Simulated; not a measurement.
An input:

```yaml
crystal:
  lattice:
    - [5.4832099407, 0.0, 0.0]
    - [-2.7416049703, 4.7485991029, 0.0]
    - [0.0, 0.0, 3.2485041593]
  atoms:
    - { symbol: Yb, position: [1.0, 1.0, 0.0] }
    - { symbol: Yb, position: [0.3333333333, 0.6666666667, 0.5] }
    - { symbol: Yb, position: [0.6666666667, 0.3333333333, 0.5] }
hamiltonian:
  xc: lda
  pseudopotentials:
    kind: paw
    paw:
      Yb: "pseudopotentials/Yb.paw"
basis:
  ecutwfc: 420
  fft_grid_basis: typed
kpoints:
  mp_grid: { grid: [8, 8, 11], shift: [0, 0, 0] }
magnetization:
  spin_polarized: false
scf:
  occupations: { method: fermi_dirac, width: 0.1 }
  lower_state_search: "off"
output:
  stress: true
  write_density: true
  write_potential: true
  elf: true
  volumetric_format: npy
```

and its output:

```
Warning: the record states the generating functional pbe (its physics header spells it `PBE`), which answers neither for hamiltonian.xc's functional nor for the lda family's — results may be inconsistent (PPs are generated against a specific XC)
Engine: dft, aarch64-unknown-linux-gnu
Pseudopotentials: kind: paw
Pseudopotential: Yb, paw, valence charge 24, recommended cutoff 420 eV (normal) 
Functional definition: SPW92
  exchange = slater_x
  correlation = pw_c
Crystal: 3 atoms, lattice volume = 84.583 Å³
Basis set: ecut = 420 eV, 1661 PW (Γ)
Bands: 44, of which v1, the nominal top of the filled ones, is band 36 counted from 1 (35 counted from 0)
Symmetry: 24 space group operations
Space group: P6/mmm (ITA 191), of the structure as read, at distance tolerance 4.4e-5 Å
k-points: 60 of 704
Non-local potential: Yb, projectors of the file, l = 0: 3, l = 1: 2, l = 2: 2, l = 3: 3
PAW form: soft (Blöchl's): semilocal exchange-correlation on the pseudo side does not see the compensation charge
PAW frozen core: Yb, regenerated for the run's functional, and the local potential with it (the file was generated under x = pbe(κ = 0.804, μ = 0.2195149727645171), c = pbe(β = 0.06672455060314922))
PAW one-centre angular grid: Yb, 590 points (default); XC on 64 Gauss nodes
Initial density: superposition of atomic densities (neutral atoms: chi_scale 0, normalization atom), corrected by the library's trained network
Initial wavefunctions: pseudopotential atomic-orbital guess
Functional: x = slater, c = lda
SCF iter   1: F=—  HF=-40682.007085 eV  |F-HF|=—  |Δ(HF+E_count)|=         —  Δρ=1.44e-2  dr2=1.40e-1  ethr=1.77e-3  ⟨swp⟩=6.0  Hψ=10421  notcnv=0
SCF iter   2: F=—  HF=-40681.987528 eV  |F-HF|=—  |Δ(HF+E_count)|=   1.96e-2  Δρ=5.20e-3  dr2=2.03e-2  ethr=1.95e-4  ⟨swp⟩=1.9  Hψ=4857  notcnv=0
SCF iter   3: F=—  HF=-40681.985658 eV  |F-HF|=—  |Δ(HF+E_count)|=   1.87e-3  Δρ=1.28e-3  dr2=1.82e-3  ethr=2.82e-5  ⟨swp⟩=1.5  Hψ=3364  notcnv=0
SCF iter   4: F=—  HF=-40681.985321 eV  |F-HF|=—  |Δ(HF+E_count)|=   3.37e-4  Δρ=3.62e-4  dr2=1.74e-4  ethr=2.53e-6  ⟨swp⟩=2.0  Hψ=4418  notcnv=0
SCF iter   5: F=—  HF=-40681.985344 eV  |F-HF|=—  |Δ(HF+E_count)|=   2.34e-5  Δρ=2.94e-4  dr2=6.18e-5  ethr=2.41e-7  ⟨swp⟩=2.0  Hψ=4736  notcnv=0
SCF iter   6: F=—  HF=-40681.985329 eV  |F-HF|=—  |Δ(HF+E_count)|=   1.45e-5  Δρ=1.02e-4  dr2=7.10e-6  ethr=8.58e-8  ⟨swp⟩=1.9  Hψ=3664  notcnv=0
SCF iter   7: F=—  HF=-40681.985329 eV  |F-HF|=—  |Δ(HF+E_count)|=   5.15e-7  Δρ=7.59e-5  dr2=5.45e-6  ethr=9.86e-9  ⟨swp⟩=2.2  Hψ=4832  notcnv=0
SCF iter   8: F=—  HF=-40681.985329 eV  |F-HF|=—  |Δ(HF+E_count)|=   5.23e-8  Δρ=3.41e-5  dr2=1.08e-6  ethr=7.57e-9  ⟨swp⟩=1.0  Hψ=2638  notcnv=0
SCF iter   9: F=-40681.985329 eV  HF=-40681.985329 eV  |F-HF|=3.60e-8  |Δ(HF+E_count)|=   9.15e-8  Δρ=6.21e-6  dr2=3.70e-8  ethr=1.39e-10  ⟨swp⟩=10.6  Hψ=25763  notcnv=0
SCF 1 converged in 9 iterations: F = -40681.985329 eV  dr2 = 3.70e-8
SCF converged after 9 iterations
Free energy (F): -40681.985329 eV
Harris-Foulkes:  -40681.985329 eV  (|F-HF|=3.60e-8)
Internal energy: -40681.767150 eV  (E = F + TS)
E sigma→0 (E₀):  -40681.876240 eV
Entropy (-TS):   -0.218179 eV (-72.726 meV/atom)
Fermi energy:    13.594013 eV
--- Per-component energies (eV) ---
  E_band       = 205.781298
  E_kinetic    = 1081.655120
  E_local      = -17330.464577  (includes V_loc(G=0)·N_el)
  E_nonlocal   = 1657.552393
  E_hartree    = 7532.246842
  E_xc         = -491.822669
  E_vxc        = -616.874465  (∫ρ·V_xc dr)
  E_paw        = -21349.122808  (= ΣΔE_a)
  E_vpaw       = 349.437136  (= ΣTr[D̂ρ^β])
  E_aug_tail   = 0.000007  (compensation charges beyond the density's cutoff)
  E_ewald      = -11788.362754
  E_core_change = 6.551296  (= ΣΔE_core)
  E_smearing   = -0.218179  (= −TS)
  E_closure    = -0.000000  (closes the sum)
  Σ components = -40681.985329   (vs F -40681.985329, Δ=0.00e0)
--- Stress (GPa, compression-positive) ---
        1.137704       0.000000       0.000000
        0.000000       1.137704       0.000000
        0.000000       0.000000       1.168145
  P = ⅓ Tr σ = 1.1479 GPa (11.479 kbar)
--- Band table (eV; the first three rows and the last of 60) ---
  k-point 0: bands = ["-37.9526", "-37.8805", "-37.8722", "-10.5653", "-10.5653", "-10.3280", "-10.3280", "-10.0461", "-9.9120", "-9.9120", "-9.8986", "-9.8654", "8.0088", "12.6421", "12.8790", "12.9003", "12.9003", "12.9209", "12.9209", "12.9557", "13.0183", "13.0413", "13.0413", "13.0536", "13.0608", "13.0608", "13.0746", "13.0746", "13.0771", "13.0771", "13.1042", "13.1094", "13.1268", "13.1374", "13.1559", "14.1039", "14.1039", "14.1640", "14.1640", "14.2078", "16.0659", "17.2310", "17.2310", "18.4251"]
  k-point 1: bands = ["-37.9496", "-37.8780", "-37.8701", "-10.5588", "-10.5588", "-10.3154", "-10.3154", "-10.0951", "-9.9550", "-9.9143", "-9.9143", "-9.9139", "8.1937", "12.7482", "12.8821", "12.9026", "12.9026", "12.9181", "12.9181", "12.9715", "12.9856", "13.0455", "13.0455", "13.0542", "13.0542", "13.0715", "13.0715", "13.0735", "13.0735", "13.1043", "13.1057", "13.1082", "13.1249", "13.1419", "13.2050", "14.0593", "14.0593", "14.0838", "14.0838", "14.5293", "16.2807", "17.1683", "17.1683", "18.1843"]
  k-point 2: bands = ["-37.9416", "-37.8715", "-37.8644", "-10.5412", "-10.5412", "-10.2797", "-10.2797", "-10.2237", "-10.1040", "-10.0416", "-9.9222", "-9.9222", "8.7198", "12.8551", "12.8908", "12.9039", "12.9039", "12.9100", "12.9100", "12.9602", "13.0031", "13.0378", "13.0378", "13.0458", "13.0458", "13.0609", "13.0644", "13.0644", "13.0752", "13.0752", "13.0856", "13.1046", "13.1047", "13.1357", "13.6757", "13.8592", "13.8592", "13.9306", "13.9306", "15.4494", "16.8869", "17.0534", "17.0534", "17.5867"]
  k-point 59: bands = ["-37.8873", "-37.8783", "-37.8465", "-10.7318", "-10.5731", "-10.5319", "-10.4021", "-10.2772", "-10.2001", "-10.0897", "-10.0696", "-9.9243", "11.8849", "12.4436", "12.7988", "12.8738", "12.8997", "12.9063", "12.9131", "12.9184", "12.9428", "12.9801", "13.0028", "13.0190", "13.0273", "13.0303", "13.0351", "13.0358", "13.0423", "13.0877", "13.0998", "13.1307", "13.1347", "13.1417", "13.2108", "13.4178", "13.8256", "13.9852", "14.1775", "15.4183", "16.0241", "16.4755", "16.6834", "17.0861"]
```

The run behind this (3 atoms in its input) needed 9.6 s (wall time) on 2 threads of Arm Neoverse V1. The host was shared, and the program was a development build.
